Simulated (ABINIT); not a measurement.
# TiAs (F-43m) in ABINIT: convergence with boxcutmin

Aim: find how far boxcutmin must go before the results for TiAs settle, at PBEsol. This setting moves, with any that are tied to it; all else stays.

All numbers are computed with ABINIT 10.8.3 (patched build); they aren't measurements. Logs are shortened: lines on timing, memory, paths and dates and some standing lists are left out, and cuts for length are marked. The log counts tension as positive stress, the text compression.

### Step 1. The crystal as given

Symmetry: F-43m, No. 216, cubic system. Conventional cell: a = 5.763 Å, b = 5.763 Å, c = 5.763 Å, α = 90.00°, β = 90.00°, γ = 90.00°. Around Ti (site symmetry -43m) lie 4 As at 2.50 Å. As (site symmetry -43m) is surrounded by 4 Ti at 2.50 Å.

The cell was built by a generator and needn't be a form met in nature.

### Step 2. With boxcutmin 1.3

Contents of run.abi:

```
# Pseudopotentials
pp_dirpath "./"
pseudos "Ti.GGA_PBE-JTH.xml, As.GGA_PBE-JTH_sp.xml"

# Structure
acell 7.7009275739 7.7009275739 7.7009275739
rprim
     0.0000000000     0.7071067812     0.7071067812
     0.7071067812     0.0000000000     0.7071067812
     0.7071067812     0.7071067812     0.0000000000
ntypat 2
znucl 22 33
natom 2
typat 1 2
xred
     0.0000000000     0.0000000000     0.0000000000
     0.7500000000     0.7500000000     0.7500000000

# Plane-wave basis
ecut 15.0
pawecutdg 30.0
pawxcdev 0

# k points
kptopt 1
ngkpt 8 8 8
nshiftk 1
shiftk 0.0 0.0 0.0

# Exchange and correlation
ixc -116133

# Bands and occupations
nband 13
occopt 7
tsmear 0.00183747

# SCF cycle
nstep 100
tolvrs 1.0e-9
boxcutmin 1.3

# Output
iomode 3
prtwf 0
prtden 0
prteig 0
prtebands 0
```

Potentials or basis: JTH PAW PBE v2.0 sp.

Launch:

```bash
> abinit run.abi > log 2>&1
```

run.abo:

```text
.Version 10.8.3 of ABINIT
 Symmetries : space group F-4 3 m (#216); Bravais cF (face-center cubic)
================================================================================
 Values of the parameters that define the memory need of the present run
     intxc =       0    ionmov =       0      iscf =      17    lmnmax =      18
     lnmax =       6     mgfft =      18  mpssoang =       3    mqgrid =    3001
     natom =       2  nloc_mem =       2    nspden =       1   nspinor =       1
    nsppol =       1      nsym =      24    n1xccc =       1    ntypat =       2
    occopt =       7   xclevel =       2
       mpw =         915          nfft =        5832          nkpt =          29
 PAW method is used; the additional fine FFT grid is defined by:
   mgfftf=        27    nfftf =     19683
================================================================================
================================================================================

--------------------------------------------------------------------------------
------------- Echo of variables that govern the present computation ------------
--------------------------------------------------------------------------------
 -outvars: echo values of preprocessed input variables --------
            acell      7.7009275739E+00  7.7009275739E+00  7.7009275739E+00 Bohr
              amu      4.78800000E+01  7.49215900E+01
        boxcutmin      1.30000000E+00
        bxctmindg      1.30000000E+00
             ecut      1.50000000E+01 Hartree
              ixc     -116133
         kptrlatt        8    0    0      0    8    0      0    0    8
          kptrlen      6.16074206E+01
            natom           2
            nband          13
            ngfft          18      18      18
          ngfftdg          27      27      27
             nkpt          29
            nstep         100
             nsym          24
           ntypat           2
           occopt           7
        pawecutdg      3.00000000E+01 Hartree
         pawxcdev           0
           prtden           0
        prtebands           0
           prteig           0
            prtwf           0
            rprim      0.0000000000E+00  7.0710678120E-01  7.0710678120E-01
                       7.0710678120E-01  0.0000000000E+00  7.0710678120E-01
                       7.0710678120E-01  7.0710678120E-01  0.0000000000E+00
          spgroup         216
           tolvrs      1.00000000E-09
           tsmear      1.83747000E-03 Hartree
            typat      1  2
           useylm           1
           xangst      0.0000000000E+00  0.0000000000E+00  0.0000000000E+00
                       4.3223549971E+00  4.3223549971E+00  4.3223549971E+00
            xcart      0.0000000000E+00  0.0000000000E+00  0.0000000000E+00
                       8.1680671636E+00  8.1680671636E+00  8.1680671636E+00
             xred      0.0000000000E+00  0.0000000000E+00  0.0000000000E+00
                       7.5000000000E-01  7.5000000000E-01  7.5000000000E-01
            znucl       22.00000   33.00000

================================================================================

 chkinp: Checking input parameters for consistency.

[... 134 lines left out ...]
 rms dE/dt=  6.2390E-24; max dE/dt=  8.8233E-24; dE/dt below (all hartree)
    1      -0.000000000000     -0.000000000000      0.000000000000
    2       0.000000000000      0.000000000000      0.000000000000

 cartesian coordinates (angstrom) at end:
    1      0.00000000000000     0.00000000000000     0.00000000000000
    2      4.32235499714456     4.32235499714456     4.32235499714456

 cartesian forces (hartree/bohr) at end:
    1     -0.00000000000000    -0.00000000000000     0.00000000000000
    2      0.00000000000000     0.00000000000000    -0.00000000000000
 frms,max,avg= 7.7566957E-25 1.2152407E-24   0.000E+00  0.000E+00  0.000E+00 h/b

 cartesian forces (eV/Angstrom) at end:
    1     -0.00000000000000    -0.00000000000000     0.00000000000000
    2      0.00000000000000     0.00000000000000    -0.00000000000000
 frms,max,avg= 3.9886533E-23 6.2490187E-23   0.000E+00  0.000E+00  0.000E+00 e/A
 length scales=  7.700927573900  7.700927573900  7.700927573900 bohr
              =  4.075155372158  4.075155372158  4.075155372158 angstroms
 Fermi (or HOMO) energy (hartree) =   0.07869   Average Vxc (hartree)=  -0.35427
 Eigenvalues (hartree) for nkpt=  29  k points:
 kpt#   1, nband= 13, wtk=  0.00195, kpt=  0.0000  0.0000  0.0000 (reduced coord)
  -2.03041   -1.16151   -1.16151   -1.16151   -0.34297   -0.01331   -0.01331   -0.01331
   0.09192    0.09192    0.18133    0.24569    0.24569
      occupation numbers for kpt#   1
   2.00000    2.00000    2.00000    2.00000    2.00000    2.00000    2.00000    2.00000
   0.00000    0.00000    0.00000    0.00000    0.00000
 prteigrs : prtvol=0 or 1, do not print more k-points.

--- !EnergyTerms
iteration_state     : {dtset: 1, }
comment             : Components of total free energy in Hartree
kinetic             :  9.94309811064549E+00
hartree             :  1.80256179601466E+01
xc                  : -9.46071726785083E+00
Ewald energy        : -3.99914381282058E+01
psp_core            :  3.27616345640322E+00
local_psp           : -5.04037665035181E+01
PAW spherical_terms :  3.56707516214139E+00
internal            : -6.50439672102380E+01
'-kT*entropy'       : -1.13714499104875E-04
total_energy        : -6.50440809247371E+01
total_energy_eV     : -1.76993960905787E+03
...

--- !EnergyTermsDC
iteration_state     : {dtset: 1, }
comment             : '"Double-counting" decomposition of free energy'
band_energy         : -1.17252577347284E+01
Ewald energy        : -3.99914381282058E+01
psp_core            :  3.27616345640322E+00
xc_dc               : -2.12576541975719E+01
PAW spherical_terms :  4.65421984155215E+00
internal            : -6.50439667625508E+01
'-kT*entropy'       : -1.13714499104875E-04
total_energy_dc     : -6.50440804770499E+01
total_energy_dc_eV  : -1.76993959687568E+03
...

--- !EnergyTermsWithPAWCore
iteration_state     : {dtset: 1, }
comment             : 'Components of total free energy, including PAW core contributions'
Total energy        : -3.11227614237551E+03
Total energy DC     : -3.11227614192783E+03
Total energy (eV)   : -8.46893482143319E+04
Total energy DC (eV): -8.46893482021497E+04
...

 Cartesian components of stress tensor (hartree/bohr^3)
  sigma(1 1)=  8.24383129E-05  sigma(3 2)=  0.00000000E+00
  sigma(2 2)=  8.24383129E-05  sigma(3 1)=  0.00000000E+00
  sigma(3 3)=  8.24383129E-05  sigma(2 1)=  0.00000000E+00

-Cartesian components of stress tensor (GPa)         [Pressure= -2.4254E+00 GPa]
- sigma(1 1)=  2.42541890E+00  sigma(3 2)=  0.00000000E+00
- sigma(2 2)=  2.42541890E+00  sigma(3 1)=  0.00000000E+00
- sigma(3 3)=  2.42541890E+00  sigma(2 1)=  0.00000000E+00

== END DATASET(S) ==============================================================
================================================================================

 -outvars: echo values of variables after computation  --------
            acell      7.7009275739E+00  7.7009275739E+00  7.7009275739E+00 Bohr
           etotal     -6.5044080477E+01
            fcart     -4.0508022081E-25 -4.0508022081E-25  1.2152406624E-24
                       4.0508022081E-25  4.0508022081E-25 -1.2152406624E-24
            rprim      0.0000000000E+00  7.0710678120E-01  7.0710678120E-01
                       7.0710678120E-01  0.0000000000E+00  7.0710678120E-01
                       7.0710678120E-01  7.0710678120E-01  0.0000000000E+00
           strten      8.2438312866E-05  8.2438312866E-05  8.2438312866E-05
                       0.0000000000E+00  0.0000000000E+00  0.0000000000E+00
           xangst      0.0000000000E+00  0.0000000000E+00  0.0000000000E+00
                       4.3223549971E+00  4.3223549971E+00  4.3223549971E+00
             xred      0.0000000000E+00  0.0000000000E+00  0.0000000000E+00
                       7.5000000000E-01  7.5000000000E-01  7.5000000000E-01
 Calculation completed.
```

It took 6.5 s on 1 thread of AMD EPYC 9R45 (Zen 5), shared host; peak memory 0.09 GiB.

What came out:

```
Free energy                                           : -1769.9396 eV
Pressure                                              : -2.4 GPa
Band gap on the k mesh                                : none (metal or under the smearing width)
Valence electrons inside the program's atomic spheres : Ti 10.08; As 2.83
```

### Step 3. With boxcutmin 1.5

Edit run.abi of step 2 so:

```diff
@@ -40,3 +40,3 @@
 tolvrs 1.0e-9
-boxcutmin 1.3
+boxcutmin 1.5
```

Potentials or basis: JTH PAW PBE v2.0 sp.

Launch:

```bash
> abinit run.abi > log 2>&1
```

Run time: 7.6 s. Hardware: 1 thread of AMD EPYC 9R45 (Zen 5), shared host; peak memory 0.09 GiB.

Results (log left out):

| Item | Value |
| --- | --- |
| Free energy | -1769.9252 eV |
| Pressure | -2.6 GPa |
| Band gap on the k mesh | none (metal or under the smearing width) |
| Valence electrons inside the program's atomic spheres | Ti 10.07; As 2.84 |

### Step 4. With boxcutmin 1.7

Edit run.abi of step 3 so:

```diff
@@ -40,3 +40,3 @@
 tolvrs 1.0e-9
-boxcutmin 1.5
+boxcutmin 1.7
```

Launch:

```bash
> abinit run.abi > log 2>&1
```

It took 7.8 s on 1 thread of AMD EPYC 9R45 (Zen 5), shared host; peak memory 0.1 GiB.

Results (log left out):

| Item | Value |
| --- | --- |
| Free energy | -1769.9286 eV |
| Pressure | -2.6 GPa |
| Band gap on the k mesh | none (metal or under the smearing width) |
| Valence electrons inside the program's atomic spheres | Ti 10.10; As 2.75 |

### Step 5. With boxcutmin 1.85

Edit run.abi of step 4 so:

```diff
@@ -40,3 +40,3 @@
 tolvrs 1.0e-9
-boxcutmin 1.7
+boxcutmin 1.85
```

Launch:

```bash
> abinit run.abi > log 2>&1
```

It took 8.6 s on 1 thread of AMD EPYC 9R45 (Zen 5), shared host; peak memory 0.1 GiB.

The run converged. Its results:

```yaml
Free_energy: -1769.9286 eV
Pressure: -2.6 GPa
Band_gap_on_the_k_mesh: none (metal or under the smearing width)
Valence_electrons_inside_the_program's_atomic_spheres: Ti 10.10; As 2.75
```

### Step 6. With boxcutmin 2

Edit run.abi of step 5 so:

```diff
@@ -40,3 +40,3 @@
 tolvrs 1.0e-9
-boxcutmin 1.85
+boxcutmin 2.0
```

Potentials or basis: JTH PAW PBE v2.0 sp.

Launch:

```bash
> abinit run.abi > log 2>&1
```

Wall time 9.8 s (1 thread of AMD EPYC 9R45 (Zen 5), shared host); peak memory 0.11 GiB.

The run converged. Its results:

```
Free energy                                           : -1769.9276 eV
Pressure                                              : -2.6 GPa
Band gap on the k mesh                                : none (metal or under the smearing width)
Valence electrons inside the program's atomic spheres : Ti 10.10; As 2.84
```

### Step 7. With boxcutmin 2.3

Edit run.abi of step 6 so:

```diff
@@ -40,3 +40,3 @@
 tolvrs 1.0e-9
-boxcutmin 2.0
+boxcutmin 2.3
```

Launch:

```bash
> abinit run.abi > log 2>&1
```

Run time: 11 s. Hardware: 1 thread of AMD EPYC 9R45 (Zen 5), shared host; peak memory 0.11 GiB.

The run converged. Its results:

```yaml
Free_energy: -1769.9276 eV
Pressure: -2.6 GPa
Band_gap_on_the_k_mesh: none (metal or under the smearing width)
Valence_electrons_inside_the_program's_atomic_spheres: Ti 10.11; As 2.81
```

### Step 8. With boxcutmin 2.7

Edit run.abi of step 7 so:

```diff
@@ -40,3 +40,3 @@
 tolvrs 1.0e-9
-boxcutmin 2.3
+boxcutmin 2.7
```

Launch:

```bash
> abinit run.abi > log 2>&1
```

Wall time 16 s (1 thread of AMD EPYC 9R45 (Zen 5), shared host); peak memory 0.14 GiB.

It converged, with:

```yaml
Free_energy: -1769.9276 eV
Pressure: -2.6 GPa
Band_gap_on_the_k_mesh: none (metal or under the smearing width)
Valence_electrons_inside_the_program's_atomic_spheres: Ti 10.10; As 2.81
```

### Step 9. The series at a glance

| boxcutmin | energy less the tightest run, at zero smearing (meV/atom) | pressure (GPa) | SCF cycles | CPU time (s) | peak memory (GiB) |
| --- | --- | --- | --- | --- | --- |
| 1.3 | -5.98 | -2.43 | 11 | 6.5 | 0.09 |
| 1.5 | 1.20 | -2.58 | 11 | 7.5 | 0.09 |
| 1.7 | -0.49 | -2.56 | 11 | 7.7 | 0.1 |
| 1.85 | -0.49 | -2.56 | 11 | 8.5 | 0.1 |
| 2 | 0.01 | -2.62 | 11 | 9.8 | 0.11 |
| 2.3 | -0.01 | -2.62 | 12 | 11 | 0.11 |
| 2.7 | 0.00 | -2.62 | 12 | 16 | 0.14 |

Against the tightest run, the energy stays within 1 meV/atom from 1.7 on; the pressure stays within 0.1 GPa from 1.5 on. The tightest run that finished is the yardstick and may itself not be fully converged.

Caveats: the PAW data sets were made with another functional, which shifts forces and pressure a little; this set keeps more shells in the core, which shifts pressures and gaps.
